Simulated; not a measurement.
A crystal relaxed with r2SCAN in a plane-wave code has space group F-43m (No. 216) and a = 5.071 Å.

```
atom  site       x       y       z
  Cd    4a  0.0000  0.0000  0.0000
  Xx    4d  0.2500  0.2500  0.7500
```

r2SCAN gives a direct gap of 0.06 eV at Γ. (With 0.02 eV of smearing so small a gap leaves both edges partly filled, and it could close between the points sampled.) The HSE06 gap is direct at Γ: 0.99 eV. With PBE the gap closes, the bands meeting at Γ. Meshes: r2SCAN 8×8×8, HSE06 6×6×6, PBE 8×8×8.

Task: Which element is Xx?
A. Te
B. Se
C. O
D. S

Result: C. Xx is O: zincblende CdO. Cd is surrounded by 4 O at 2.20 Å; O is surrounded by 4 Cd at 2.20 Å.

The calculation is spin-unpolarised, and the structure need not be a phase that has been made.

Spin-orbit coupling is left out.

The meshes of the hybrids are coarse, so their gaps aren't converged to the digits shown.

Time and hardware: 6 timed runs behind this (inputs of 2 atoms) needed 1.2 to 32 s of wall time each (median 3.9 s), on 2 threads of AMD EPYC 7R43 (Zen 3). The hosts were shared, and the program was a development build.
